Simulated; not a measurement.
Start of a relaxation of HfTi5N6:

```
CELL_PARAMETERS angstrom
5.61106 0.00000 0.00000
-2.80553 4.85932 0.00000
0.00000 0.00000 5.59936
ATOMIC_POSITIONS crystal
Hf 0.00000 0.00000 0.00000
Ti 0.33333 0.00000 0.50000
Ti 0.00000 0.33333 0.50000
Ti 0.66667 0.66667 0.50000
Ti 0.66667 0.33333 0.00000
Ti 0.33333 0.66667 0.00000
N 0.00000 0.66667 0.75000
N 0.66667 0.00000 0.75000
N 0.33333 0.33333 0.75000
N 0.00000 0.66667 0.25000
N 0.66667 0.00000 0.25000
N 0.33333 0.33333 0.25000
```

The calculation used DFT PBE, scalar-relativistic, plane waves, PAW. Cutoff 420 eV, Gaussian smearing, Γ-centred meshes. Cell and atoms relax first on a coarse mesh and then on a finer one. In between, the cell is made exact in the group found at 0.06 Å. In metals the finer mesh still leaves noise of several meV/atom or more. The steps can't lower the symmetry of their start, moments included. Collinear spin, starting moments 0 -1 1 1 1 -1 0 0 0 0 0 0 μB in the order of the atoms; they died out on the coarse mesh, so the last step has no spin.

A guess keeps its type if space group and coordination stay and the shape of the cell changes little (axis ratios within about 15 %, angles within 6°); the volume may change.

**Question.** Will the relaxed cell still be of the starting type?

**Answer.** It keeps its type. The symmetry stays P-62m (No. 189). The volume per atom shrinks by 21.6 %, from 12.7 to 10.0 Å³. The shortest distance goes from 2.34 Å (Hf–N and Ti–N) to 2.11 Å (Ti–N). The ratio c/a of the conventional cell changes by a factor of 1.01. Counting neighbours within 15 % of an atom's shortest distance, the start has Hf 6, N 6, Ti 6 and the end Hf 6, N 6, Ti 6.

The last run used a 12×12×8 mesh (in the run's order of axes) for its 12-atom cell and Gaussian smearing of 0.10 eV. These runs have no spin–orbit coupling, which can matter for Hf. Symmetry constrained the relaxation, so the result can be a saddle point.

Wall-clock times with 12 atoms in the input, where recorded: PBE single point, 2.6 min; PBE cell relaxation (2 runs), 96 s to 9 min each. They ran on 4 threads of Intel Xeon at 2.7 GHz. Launch command: `dft run input.yaml --threads 4 --pin off --max-ram 8192MiB --backend cpu --events-out ev --progress --plain --runs-dir out`. This isn't a like-for-like benchmark. The hosts were shared, and the program was a development build.
